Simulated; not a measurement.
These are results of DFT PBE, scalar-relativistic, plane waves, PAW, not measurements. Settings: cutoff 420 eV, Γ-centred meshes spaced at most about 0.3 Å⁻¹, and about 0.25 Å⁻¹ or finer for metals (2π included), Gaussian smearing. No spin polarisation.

These are static total energies at zero pressure.

Two forms of Mg3GeN were relaxed alike.

A.

```yaml
crystal:
  lattice:
    - [5.63532, 0.00000, 0.00000]
    - [-2.81766, 4.88033, 0.00000]
    - [0.00000, 0.00000, 3.91478]
  atoms:
    - { symbol: Mg, position: [0.50000, 0.00000, 0.50000] }
    - { symbol: Mg, position: [0.00000, 0.50000, 0.50000] }
    - { symbol: Mg, position: [0.50000, 0.50000, 0.50000] }
    - { symbol: Ge, position: [0.00000, 0.00000, 0.00000] }
    - { symbol: N, position: [0.00000, 0.00000, 0.50000] }
```

B.

```yaml
crystal:
  lattice:
    - [4.19702, 0.00000, 0.00000]
    - [-2.09851, 3.63472, 0.00000]
    - [0.00000, 0.00000, 5.93325]
  atoms:
    - { symbol: Mg, position: [0.66667, 0.33333, 0.78461] }
    - { symbol: Mg, position: [0.66667, 0.33333, 0.21539] }
    - { symbol: Mg, position: [0.33333, 0.66667, 0.50000] }
    - { symbol: Ge, position: [0.00000, 0.00000, 0.50000] }
    - { symbol: N, position: [0.33333, 0.66667, 0.00000] }
```

Question: Which is lower in energy, and by how much?

Answer: B is lower, by 37 meV/atom. A has space group P6/mmm (No. 191), 21.5 Å³/atom and no gap on its mesh; B has space group P-6m2 (No. 187), 18.1 Å³/atom and no gap. The shortest distance is 1.96 Å (Ge–N) in A and 2.42 Å (Mg–Ge) in B. The denser one is the lower, and pressure would at first widen the difference. Even the lower one lies +0.50 eV/atom against the reference forms of the elements (uncorrected), so neither is stable at this level. In A, Mg has 4 Mg at 2.82 Å and 2 N at 2.82 Å; Ge is surrounded by 2 N at 1.96 Å; N is surrounded by 2 Ge at 1.96 Å and 6 Mg at 2.82 Å. In B, Mg on a site of symmetry 3m has 1 Mg at 2.56 Å, 3 N at 2.74 Å, 3 Ge at 2.95 Å and 3 Mg at 2.95 Å; Ge has 3 Mg at 2.42 Å and 6 Mg at 2.95 Å; N has 6 Mg at 2.74 Å and 2 Mg at 2.97 Å; 1 more site not described. Both come from invented guesses. The lowest form computed isn't among them: it has the antiperovskite type, space group Pm-3m (No. 221), 15.6 Å³/atom and lies 0.92 eV/atom below the best shown.

Cells relaxed within their symmetry can be saddle points. Some structure types and database cells were kept out of the candidates from the start, so a known form may be missing.

The small preference for B separates two unfavourable structures and says little about the bonding Mg3GeN would choose. In both, the Mg–N distances are far longer than in ordinary magnesium nitrides, so the strong ionic attraction between Mg and N is largely unused. A partly compensates with Ge–N contacts, though these set two electron-accepting elements against each other. B avoids them, but at the price of unusually short Mg–Ge and Mg–Mg distances. The antiperovskite type normally places the small anion inside an Mg octahedron and the larger one in a roomier cage, which probably explains its much lower energy and smaller volume.

Its advantage over B exceeds B's offset from the elements, so formation from the elements is favourable for that form; decomposition into binary nitrides and germanides remains untested. The missing gaps in A and B follow from electron counting: each cell holds an odd number of valence electrons, which cannot fill spin-degenerate bands completely. They are therefore no evidence of metallic bonding.
